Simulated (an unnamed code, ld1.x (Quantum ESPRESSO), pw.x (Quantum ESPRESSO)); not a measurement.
**From atom to crystal: TM potential for Cs (Z = 55)**

caesium (Cs), norm-conserving Troullier–Martins (Kleinman–Bylander form), made with ld1.x (Quantum ESPRESSO) 7.5 (LDA (PW92), scalar-relativistic). Core [Xe], reference 5d0 6s0.75 6p0.25. Waves: 6s (bound): rc 4.32 bohr; 6p (bound): rc 4.20 bohr; 5d (bound, empty): rc 3.45 bohr. Local part: all-electron potential smoothed inside 3.75 bohr (lloc = -2). Core correction: none.

Crystal test: bcc Cs in pw.x 7.5, no spin, 8³ k-points, Fermi–Dirac smearing 0.01 Ry, cutoffs 35/140 Ry. The reference is all-electron LAPW (unnamed code) with the same functional, mesh and smearing; V0 and B0 come from Birch–Murnaghan fits to the pressures at five volumes. Errors are pseudo minus all-electron; Δ is the rms difference of the E(V) curves that follow from these fits, minima aligned, over ±6 % about the mean V0. Mesh and smearing are coarse, so the numbers serve the comparison and aren't converged zero-temperature values; the lattice is a test structure that the element need not adopt.

All-electron: a0 = 5.762 Å (V0 = 95.64 Å³/atom), B0 = 2.4 GPa.

Task: How far does the potential miss the all-electron equation of state?

Result: mean pressure error (GPa): -0.47. The pressure does not cross zero within the volumes sampled, so no fit is given. This is a poor potential for the solid. The logarithmic derivative shows an extra or strongly shifted pseudo pole above the reference energy (s near 0.81 Ry).

| V (Å³/atom) | P all-electron (GPa) | P pseudo (GPa) |
| --- | --- | --- |
| 90.945 | 0.13 | -0.42 |
| 93.339 | 0.06 | -0.44 |
| 95.732 | -0.00 | -0.46 |
| 98.125 | -0.06 | -0.48 |
| 100.519 | -0.11 | -0.50 |

Task: At the middle volume, how do free energy and pressure move when the wave cutoff is lowered (ecutrho kept at four times it)?

Result:

```tsv
cutoff (Ry)	shift of F (meV/atom)	shift of P (GPa)
16	+0.2	-0.00
21	+0.1	-0.00
28	+0.0	+0.00
```

Input at the middle volume:

```
&control
  calculation='scf', prefix='x', pseudo_dir='./', outdir='./tmp', tstress=.true., disk_io='none'
/
&system
  ibrav=0, nat=1, ntyp=1, ecutwfc=35, ecutrho=140, nbnd=7,
  occupations='smearing', smearing='fd', degauss=0.01
/
&electrons
  conv_thr=1e-09, mixing_beta=0.4, electron_maxstep=70
/
ATOMIC_SPECIES
Cs 1.0 Cs.UPF
CELL_PARAMETERS angstrom
  -2.88181245 2.88181245 2.88181245
  2.88181245 -2.88181245 2.88181245
  2.88181245 2.88181245 -2.88181245
ATOMIC_POSITIONS crystal
Cs 0.0000 0.0000 0.0000
K_POINTS automatic
8 8 8 0 0 0
```

```bash
pw.x < Cs.scf.in > Cs.scf.out
```

Lines of the output:

```
Message from routine setup:
     using ibrav=0 with symmetry is DISCOURAGED, use correct ibrav instead
     lattice parameter (alat)  =       9.4325  a.u.
     unit-cell volume          =     646.0316 (a.u.)^3
     number of electrons       =         1.00
     number of Kohn-Sham states=            7
     kinetic-energy cutoff     =      35.0000  Ry
     charge density cutoff     =     140.0000  Ry
     scf convergence threshold =      1.0E-09
     Exchange-correlation= PW
     number of k points=    29  Fermi-Dirac smearing, width (Ry)=  0.0100
     iteration #  1     ecut=    35.00 Ry     beta= 0.40
     total energy              =      -0.36425806 Ry
     estimated scf accuracy    <       0.00012413 Ry
     iteration #  2     ecut=    35.00 Ry     beta= 0.40
     total energy              =      -0.36432080 Ry
     estimated scf accuracy    <       0.00005000 Ry
     iteration #  3     ecut=    35.00 Ry     beta= 0.40
     total energy              =      -0.36432834 Ry
     estimated scf accuracy    <       0.00000002 Ry
     iteration #  4     ecut=    35.00 Ry     beta= 0.40
     total energy              =      -0.36432857 Ry
     estimated scf accuracy    <          9.3E-09 Ry
     iteration #  5     ecut=    35.00 Ry     beta= 0.40
     total energy              =      -0.36432859 Ry
     estimated scf accuracy    <          7.7E-09 Ry
     iteration #  6     ecut=    35.00 Ry     beta= 0.40
     the Fermi energy is    -0.6729 ev
!    total energy              =      -0.36432859 Ry
     estimated scf accuracy    <          1.2E-10 Ry
     smearing contrib. (-TS)   =      -0.00537415 Ry
     The total energy is F=E-TS. E is the sum of the following terms:
     one-electron contribution =       0.20168287 Ry
     hartree contribution      =       0.00170291 Ry
     xc contribution           =      -0.22821027 Ry
     ewald contribution        =      -0.33412996 Ry
     convergence has been achieved in   6 iterations
          total   stress  (Ry/bohr**3)                   (kbar)     P=       -4.64
     Message from routine punch:
     Nothing written, as per user request (disk_io='none')
```

The run at the middle volume (29 k-points, 6 iterations) took about 5.4 s on one core of a shared host (Neoverse-V1, 32 threads, 247 GiB, load 24).
